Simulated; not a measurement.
**How far is this HgS from the hull?**

The calculation used an electronic-structure code, DFT PBE, scalar-relativistic, plane waves, PAW. All cells share a 420 eV cutoff and Γ-centred k meshes spaced at most about 0.3 Å⁻¹ (2π included). No spin polarisation.

The zero of energy is the elements' standard structures at the same level; no fitted shifts are applied. The references include crystalline Hg.

Temperature and zero-point effects are left out. Weakly bound directions are ill-defined at this level, which has no dispersion term (P3_221), and this can change margins and order among such cells. These runs have no spin–orbit coupling, which can matter for Hg. The reference form of S is held partly by dispersion forces, which this level lacks.

The competitors are the elements and 2 reference phases of this chemical system (from databases or known types: HgS, HgS4), relaxed at the same level; other known phases may be missing.

The candidate was reached from: thin slice cut from a crystal along (001), changed on relaxing. Only a and b repeat, and vacuum parts the sheet from its images along c.

```yaml
crystal:
  periodic: [true, true, false]
  lattice:
    - [4.26811, 0.01788, 0.00000]
    - [-2.11856, 3.70631, 0.00000]
    - [0.00000, 0.00000, 27.04853]
  atoms:
    - { symbol: Hg, position: [0.28921, 0.10341, 0.29566] }
    - { symbol: S, position: [0.95254, 0.44028, 0.29587] }
```

**Question.** Where does it stand against these competitors?

**Answer.** Not the lowest form: another structure of the same formula lies lower. Its formation energy is -0.016 eV/atom. The lowest competing phase at this composition is this:

| phase | space group | source | share of atoms | ΔE_f (eV/atom) |
| --- | --- | --- | --- | --- |
| HgS | P3_221 (No. 154) | Materials Project | 1.0000 | -0.161 |

The candidate lies 145 meV/atom above this phase. The rivals are bulk phases, so the margin includes the cost of making a free sheet. Shaken at random and relaxed again it fell by 59 meV/atom, so it probably isn't a firm minimum.
